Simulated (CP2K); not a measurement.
PdAu:

```xyz
2
Lattice="3.7921 0.0000 0.0000 1.8960 3.2840 0.0000 1.8960 1.0947 3.0962" Properties=species:S:1:pos:R:3 pbc="T T T"
Pd    0.0000    0.0000    0.0000
Au    3.7921    2.1894    1.5481
```

The cell was built by a generator and needn't be a form met in nature.

Base run:

| Property | Result |
| --- | --- |
| Program | CP2K 2026.2 |
| Functional | rev-vdW-DF2 |
| Potentials or basis | POTENTIAL_UZH Pd GTH-PBE-q18, Au GTH-PBE-q11; TZVP-MOLOPT-PBE-GTH basis |
| Density cutoff | 10204 eV |
| k mesh | 9 × 9 × 9 |
| Occupations | fermi-dirac, width 0.05 eV |
| Spin | no spin polarisation |

Its results: band gap on the k mesh none (metal or under the smearing width); pressure 0.6 GPa.

Question: The run is repeated on the same cell with these changes: functional from rev-vdW-DF2 to PBE. What comes out?

Answer: Band gap on the k mesh none (metal or under the smearing width); pressure 2.7 GPa.

Caveats: the basis of atomic orbitals isn't converged, which shifts pressures, moduli and gaps; the potentials were made for another functional, which shifts forces and pressure (some runs).

Wall times with 2 atoms in the input: PBE single point, 2.2 min; rev-vdW-DF2 single point, 2.3 min. They ran on one thread of Arm Neoverse V1. Launch command: `OMP_NUM_THREADS=1 cp2k.psmp -i pdau_scf.inp -o pdau_scf.out`. This isn't a like-for-like benchmark. The hosts were shared with other jobs, which can slow a run.
